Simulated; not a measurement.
## Computed properties of GeSe (rocksalt)

All numbers come from a plane-wave code. The cell comes from a prototype generator: it can be a known phase or a hypothetical one. No magnetic order is allowed.

Structure: GeSe in the rocksalt structure, at its r2SCAN minimum. The symmetry is Fm-3m (No. 225, cubic); conventional cell a = 5.622 Å, 22.21 Å³ an atom. Around Ge lie 6 Se at 2.81 Å; around Se lie 6 Ge at 2.81 Å.

```cif
data_structure
_symmetry_space_group_name_H-M 'Fm-3m'
_symmetry_Int_Tables_number 225
_cell_length_a 5.6218
_cell_length_b 5.6218
_cell_length_c 5.6218
_cell_angle_alpha 90.000
_cell_angle_beta 90.000
_cell_angle_gamma 90.000
_cell_volume 177.67
loop_
_atom_site_label
_atom_site_type_symbol
_atom_site_symmetry_multiplicity
_atom_site_Wyckoff_symbol
_atom_site_fract_x
_atom_site_fract_y
_atom_site_fract_z
_atom_site_occupancy
Ge1 Ge 4 a 0.00000 0.00000 0.00000 1
Se1 Se 4 b 0.50000 0.00000 0.00000 1
```

On this one geometry the levels give:
```
    level  k mesh  gap (eV)    kind  edges  least direct gap (eV)        rough cost
      LDA   8×8×8      0.15  direct      L                   0.15    2 core-seconds
      PBE   8×8×8      0.13  direct      L                   0.13  2.4 core-seconds
  PBE+SOC   8×8×8      0.15  direct      L                   0.15   10 core-seconds
   r2SCAN   8×8×8         0       –      –                      –    4 core-seconds
    HSE06   6×6×6      0.16  direct      L                   0.16  120 core-seconds
HSE06+SOC   4×4×4      0.15  direct      L                   0.15    4 core-minutes
     PBE0   6×6×6      0.69  direct      L                   0.69  2.5 core-minutes
```
LDA, PBE, PBE+SOC, r2SCAN, HSE06, HSE06+SOC: smearing of 0.02 eV; the others have fixed occupations.
Wave cutoffs: 420 eV, 500 eV (r2SCAN).
Costs come from shared machines and give only the order; PBE's includes the band path.

HSE06 gives a direct gap of 0.16 eV at L. Spin-orbit coupling changes the PBE gap by +0.02 eV, to 0.15 eV; at Γ the threefold valence level splits into a fourfold and a twofold level 0.39 eV apart, the fourfold one on top. With so small a gap spin-orbit coupling can invert the bands, which the size of the gap doesn't show: the edges may have crossed and parted again.

The levels disagree on the kind of gap: direct with LDA, PBE, PBE+SOC, HSE06, HSE06+SOC, PBE0; zero gap with r2SCAN.

Only the levels marked +SOC include spin-orbit coupling.

Gaps or overlaps of about a tenth of an eV are at the limit of these meshes: between the points read a gap can be smaller or closed.

The meshes of the hybrids are coarse, so their gaps aren't converged to the digits shown.
